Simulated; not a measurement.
# Mo, beta-Sn type: geometry optimisation

These are results of DFT, PBE, plane waves (420 eV) with PAW, scalar-relativistic, not measurements.

k-point mesh 13×13×9, Fermi-Dirac smearing 0.1 eV, no spin polarisation. Cell and atoms relax.

Starting structure:

```
Mo
1.0
    -2.46557    2.46557    1.34620
     2.46557   -2.46557    1.34620
     2.46557    2.46557   -1.34620
Mo
2
Direct
  0.00000 0.00000 0.00000
  0.75000 0.25000 0.50000
```

Q: The pressure at the start is 7.1 GPa. By how much does the volume change?

A: From 16.37 to 16.08 Å³ per atom, -1.8 %. The final cell has a = 2.653 Å, b = 5.425 Å, c = 8.936 Å.

The cell has left the beta-Sn structure type; it ends in Fddd.

Q: How much energy does the relaxation gain?

A: 623.3 meV per atom.

The k-point mesh keeps fewer symmetry operations than the starting structure has, so the cell can leave it.

Cost: the PBE relaxation behind this (2 atoms in its input) needed 4.5 min (wall time) on one thread of Intel Xeon Platinum 8259CL (Skylake/Cascade Lake). The host was shared, and the program was a development build.
